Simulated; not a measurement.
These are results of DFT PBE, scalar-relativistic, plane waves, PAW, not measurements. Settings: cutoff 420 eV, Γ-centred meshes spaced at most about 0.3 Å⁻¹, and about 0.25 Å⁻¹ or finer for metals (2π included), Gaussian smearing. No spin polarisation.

Temperature and zero-point effects are left out.

**Question.** Order these relaxed structures of ScSiS4 by energy, lowest first, with the energy over the lowest of them.
A.

```cif
data_structure
_symmetry_space_group_name_H-M 'F-43m'
_symmetry_Int_Tables_number 216
_cell_length_a 7.4614
_cell_length_b 7.4614
_cell_length_c 7.4614
_cell_angle_alpha 90.000
_cell_angle_beta 90.000
_cell_angle_gamma 90.000
_cell_volume 415.40
loop_
_atom_site_label
_atom_site_type_symbol
_atom_site_symmetry_multiplicity
_atom_site_Wyckoff_symbol
_atom_site_fract_x
_atom_site_fract_y
_atom_site_fract_z
_atom_site_occupancy
Sc1 Sc 4 a 0.00000 0.00000 0.00000 1
Si1 Si 4 c 0.25000 0.25000 0.25000 1
S1 S 16 e 0.37425 0.12575 0.87425 1
```

B.

```cif
data_structure
_symmetry_space_group_name_H-M 'P4/mmm'
_symmetry_Int_Tables_number 123
_cell_length_a 3.4076
_cell_length_b 3.4076
_cell_length_c 11.0200
_cell_angle_alpha 90.000
_cell_angle_beta 90.000
_cell_angle_gamma 90.000
_cell_volume 127.96
loop_
_atom_site_label
_atom_site_type_symbol
_atom_site_symmetry_multiplicity
_atom_site_Wyckoff_symbol
_atom_site_fract_x
_atom_site_fract_y
_atom_site_fract_z
_atom_site_occupancy
Sc1 Sc 1 d 0.50000 0.50000 0.50000 1
Si1 Si 1 a 0.00000 0.00000 0.00000 1
S1 S 2 g 0.00000 0.00000 0.62187 1
S2 S 2 h 0.50000 0.50000 0.09618 1
```

C.

```cif
data_structure
_symmetry_space_group_name_H-M 'P6/mmm'
_symmetry_Int_Tables_number 191
_cell_length_a 4.5911
_cell_length_b 4.5911
_cell_length_c 9.8457
_cell_angle_alpha 90.000
_cell_angle_beta 90.000
_cell_angle_gamma 120.000
_cell_volume 179.73
loop_
_atom_site_label
_atom_site_type_symbol
_atom_site_symmetry_multiplicity
_atom_site_Wyckoff_symbol
_atom_site_fract_x
_atom_site_fract_y
_atom_site_fract_z
_atom_site_occupancy
Sc1 Sc 1 b 0.00000 0.00000 0.50000 1
Si1 Si 1 a 0.00000 0.00000 0.00000 1
S1 S 2 d 0.33333 0.66667 0.50000 1
S2 S 2 e 0.00000 0.00000 0.19737 1
```

D.

```cif
data_structure
_symmetry_space_group_name_H-M 'P4mm'
_symmetry_Int_Tables_number 99
_cell_length_a 4.5317
_cell_length_b 4.5317
_cell_length_c 8.3353
_cell_angle_alpha 90.000
_cell_angle_beta 90.000
_cell_angle_gamma 90.000
_cell_volume 171.18
loop_
_atom_site_label
_atom_site_type_symbol
_atom_site_symmetry_multiplicity
_atom_site_Wyckoff_symbol
_atom_site_fract_x
_atom_site_fract_y
_atom_site_fract_z
_atom_site_occupancy
Sc1 Sc 1 a 0.00000 0.00000 0.95402 1
Si1 Si 1 b 0.50000 0.50000 0.69897 1
S1 S 1 a 0.00000 0.00000 0.23744 1
S2 S 1 a 0.00000 0.00000 0.47245 1
S3 S 2 c 0.50000 0.00000 0.81959 1
```

**Answer.** D (0 meV/atom), B (57 meV/atom), C (160 meV/atom), A (922 meV/atom). Forms: D P4mm; B P4/mmm; C P6/mmm; A F-43m. Counting S atoms around Sc and Si (those within 1.25 times the shortest such distance or 1.15 times the sum of covalent radii, 1.27 where that leaves under three; a plus sign parts nearer from farther groups; the shortest distance is added where it exceeds 1.18 times the sum of covalent radii): D has Sc 5, Si 4; B has Sc 8, Si 8 from 2.6 Å; C has Sc 6+2, Si 2; A has Sc 12, Si 12 from 3.1 Å. D holds S–S pairs (shortest 1.96 Å); B holds S–S pairs (shortest 2.12 Å) (bonds between like non-metal atoms; other contacts aren't counted). All come from invented guesses.

No dispersion correction is applied, so the spacing and binding between layers, chains or molecules are poorly described (P4mm, P4/mmm), and this can change margins and order among such cells. In P4mm, P4/mmm, P6/mmm, F-43m an odd number of electrons in the primitive cell allows no gap without spin; a larger cell or a magnetic state could open one. A magnetic state wasn't ruled out in cells without spin, among them P4mm, P4/mmm, P6/mmm, F-43m. Cells relaxed within their symmetry can be saddle points. Some structure types and database cells were kept out of the candidates from the start, so a known form may be missing.
